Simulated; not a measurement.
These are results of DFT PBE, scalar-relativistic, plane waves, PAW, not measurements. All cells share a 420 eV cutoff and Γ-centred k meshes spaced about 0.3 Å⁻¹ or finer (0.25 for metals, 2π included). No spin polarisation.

All energies are static (0 K, no zero-point motion).

Compare these two cells of Zr₄AgSe₃, each relaxed at this level.

A.

Space group I4/mmm (No. 139). a = 5.514 Å, b = 5.514 Å, c = 10.967 Å, α = 90.00°, β = 90.00°, γ = 90.00°
```csv
atom,site,symmetry,x,y,z
Zr,4e,4mm,0.5000,0.5000,0.2424
Zr,4c,mmm.,0.5000,0.0000,0.0000
Ag,2a,4/mmm,0.0000,0.0000,0.0000
Se,2b,4/mmm,0.5000,0.5000,0.0000
Se,4d,-4m2,0.5000,0.0000,0.2500
```

B.

Space group P4/mmm (No. 123). a = 6.763 Å, b = 6.763 Å, c = 3.381 Å, α = 90.00°, β = 90.00°, γ = 90.00°
| atom | site | symmetry | x | y | z |
| --- | --- | --- | --- | --- | --- |
| Zr | 4k | m.2m | 0.7419 | 0.7419 | 0.5000 |
| Ag | 1a | 4/mmm | 0.0000 | 0.0000 | 0.0000 |
| Se | 1c | 4/mmm | 0.5000 | 0.5000 | 0.0000 |
| Se | 2f | mmm. | 0.5000 | 0.0000 | 0.0000 |

Question: Which is lower in energy, and by how much?

Answer: A is lower, by 30 meV/atom. A has space group I4/mmm (No. 139), 20.8 Å³/atom and no gap on its mesh; B has space group P4/mmm (No. 123), 19.3 Å³/atom and no gap. Counting Se atoms around Ag and Zr (those within 1.25 times the shortest such distance or 1.15 times the sum of covalent radii; the shortest distance is added where it is long for a bond; a slash parts the counts of unlike sites), A has Zr 4/5, Ag 12 from 3.9 Å and B has Zr 6, Ag 4 from 3.4 Å. The lower one is the more open, so pressure narrows the difference. Both come from trial cells of a structure search, whose lowest cell (P-6m2, 20.6 Å³/atom) lies 84 meV/atom below the lower of the two.

The k mesh leaves some 4 meV/atom of noise in the energy of each metallic cell. In I4/mmm, P4/mmm an odd number of electrons in the primitive cell allows no gap without spin; a larger cell or a magnetic state could open one. Trial moments fell under 0.15 μB along the way in I4/mmm and P4/mmm; another start might hold them. Cells relaxed within their symmetry can be saddle points. Some types were kept out of the candidates beforehand, so the set may lack a known form.

Wall time of the runs with 8 atoms in the input, where recorded: PBE single point (4 runs), 28 to 67 s each; PBE cell relaxation (3 runs), 3.7 to 5.6 min each. They ran on one thread of Intel Xeon at 2.7 GHz. Launch command: `dft run input.yaml --threads 1 --pin off --max-ram 2560MiB --backend cpu --events-out ev --progress --plain --runs-dir out`. The times give a sense of scale, and aren't a controlled comparison. The hosts were shared, so the times are rough. The program was a development build.
